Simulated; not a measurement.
Structure: Ga₂PN as one 8-atom ordering (Pmn2_1) on the zincblende lattice, at its r2SCAN minimum. N is surrounded by 4 Ga at 1.96–2.06 Å; Ga is surrounded by 3 N at 1.98–2.06 Å and 1 P at 2.34 Å; P is surrounded by 4 Ga at 2.28–2.34 Å; Ga is surrounded by 1 N at 1.96 Å and 3 P at 2.28–2.34 Å.

Space group Pmn2_1 (No. 31). a = 3.516 Å, b = 7.128 Å, c = 4.888 Å, α = 90.00°, β = 90.00°, γ = 90.00°

| atom | site | symmetry | x | y | z |
| --- | --- | --- | --- | --- | --- |
| N | 2a | m.. | 0.0000 | 0.3982 | 0.9956 |
| Ga | 2a | m.. | 0.5000 | 0.4025 | 0.2135 |
| P | 2a | m.. | 0.0000 | 0.8628 | 0.9972 |
| Ga | 2a | m.. | 0.5000 | 0.8398 | 0.2937 |

3 runs of a plane-wave code on this cell differ in the functional (and in the settings that go with it). Levels are in eV from each run's valence top; v1 is the last filled band, c1 the first empty one.

Run A, mean stress +0.4 GPa (compression positive):
```tsv
point	v2	v1	c1	c2
Γ	-1.38	-0.11	0.91	1.30
X	-2.22	-2.22	1.77	1.77
S	-3.21	-3.21	3.13	3.13
Y	-1.59	0.00	2.24	2.43
Z	-1.05	-1.05	2.31	2.31
U	-2.29	-2.29	2.28	2.28
```

Run B, mean stress 0.0 GPa (compression positive):
```tsv
point	v2	v1	c1	c2
Γ	-1.31	-0.11	0.38	0.86
X	-2.15	-2.15	1.38	1.38
S	-3.12	-3.12	2.66	2.66
Y	-1.50	0.00	1.71	1.85
Z	-1.01	-1.01	1.75	1.75
U	-2.19	-2.19	1.72	1.72
```

Run C, mean stress +3.8 GPa (compression positive):
```tsv
point	v2	v1	c1	c2
Γ	-1.25	-0.10	0.05	0.62
X	-2.05	-2.05	1.11	1.11
S	-3.01	-3.01	2.36	2.36
Y	-1.43	0.00	1.42	1.54
Z	-0.96	-0.96	1.44	1.44
U	-2.10	-2.10	1.38	1.38
```

Q: Match the runs to PBE, r2SCAN, HSE06.

A: A is HSE06, B is r2SCAN, C is PBE. In order of the gap: PBE 0.05, r2SCAN 0.38, HSE06 0.91 eV. The stress vanishes for r2SCAN, which relaxed the cell.

These are computed values for a spin-unpolarised cell that may be hypothetical; none is a measurement.

The stress of a hybrid is loosely converged in these runs.

Gaps or overlaps of about a tenth of an eV are at the limit of these meshes: between the points read a gap can be smaller or closed.

The meshes of the hybrids are coarse, so their gaps aren't converged to the digits shown.

Wall times with 8 atoms in the input: PBE band structure, 16 s; r2SCAN single point, 21 s; PBE relaxation, 75 s; HSE06 single point, 75 s; r2SCAN relaxation, 82 s. They ran on 4 threads of Arm Neoverse V2. Launch command: `dft run input.yaml --threads 4 --pin off --max-ram 6451MiB --backend cpu --events-out ev --progress --plain --runs-dir out`. The times give a sense of scale, and aren't a controlled comparison. The hosts were shared, so the times are rough. The program was a development build.
